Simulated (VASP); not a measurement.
Crystal: NaCrO2.

```
Na Cr O
1.0
     1.49906    0.86548    5.44216
    -1.49906    0.86548    5.44216
     0.00000   -1.73096    5.44216
Na Cr O
1 1 2
Cartesian
  0.0000 0.0000 8.1632
  0.0000 0.0000 0.0000
  0.0000 0.0000 4.3543
  0.0000 0.0000 11.9722
```

The cell was built by a generator and isn't the measured one.

* Program: VASP 6.6.1
* Task: relaxation of cell and atoms
* Functional: PBE
* Dispersion: D3(BJ)
* Potentials or basis: VASP PAW PBE potentials, release 64 (Na_pv, Cr_pv, O)
* Cutoff: 600 eV
* k mesh: 7 × 7 × 7
* Occupations: fermi-dirac, width 0.05 eV
* Spin: collinear spin, ferromagnetic start
* Starting moments: [0.0, 3.0, 0.0, 0.0] μB

At the start: pressure -5.4 GPa; volume 10.59 Å³/atom.

**Question.** Where does the relaxation end?

**Answer.** Over 10 steps the energy falls by 12.0 meV/atom and the volume is 10.22 Å³/atom (-3.5 %); space group R-3m (No. 166, to 0.05 Å); moment 3.00 μB per cell.

The path:
```csv
step,energy change (eV),largest force (eV/Å),pressure (GPa),volume (Å³)
1,0.0000,0.5012,-5.43,42.36
2,-0.0300,0.3746,4.13,40.20
3,-0.0400,0.0667,0.70,40.90
4,-0.0466,0.0496,0.07,40.97
5,-0.0477,0.0394,-0.29,41.02
6,-0.0477,0.0403,-0.28,41.02
7,-0.0480,0.0235,0.01,40.91
8,-0.0480,0.0202,0.13,40.88
9,-0.0480,0.0108,-0.21,40.91
10,-0.0480,0.0028,-0.02,40.89
```

Final structure:
```yaml
crystal:
  lattice:
    - [1.49890, 0.86539, 5.25422]
    - [-1.49890, 0.86539, 5.25422]
    - [0.00000, -1.73078, 5.25422]
  atoms:
    - { symbol: Na, position: [0.50000, 0.50000, 0.50000] }
    - { symbol: Cr, position: [0.00000, 0.00000, 0.00000] }
    - { symbol: O, position: [0.26736, 0.26736, 0.26736] }
    - { symbol: O, position: [0.73264, 0.73264, 0.73264] }
```

Caveat: a cell with one magnetic atom can't hold antiferromagnetic order, which such compounds often take.

Run time: the PBE+D3(BJ) cell relaxation behind this (4 atoms in its input) needed 15 min (wall time) on one MPI rank of Intel Xeon 6975P-C (Granite Rapids). Command: `mpirun -np 1 vasp_std > vasp.out`. The host was shared with other jobs.
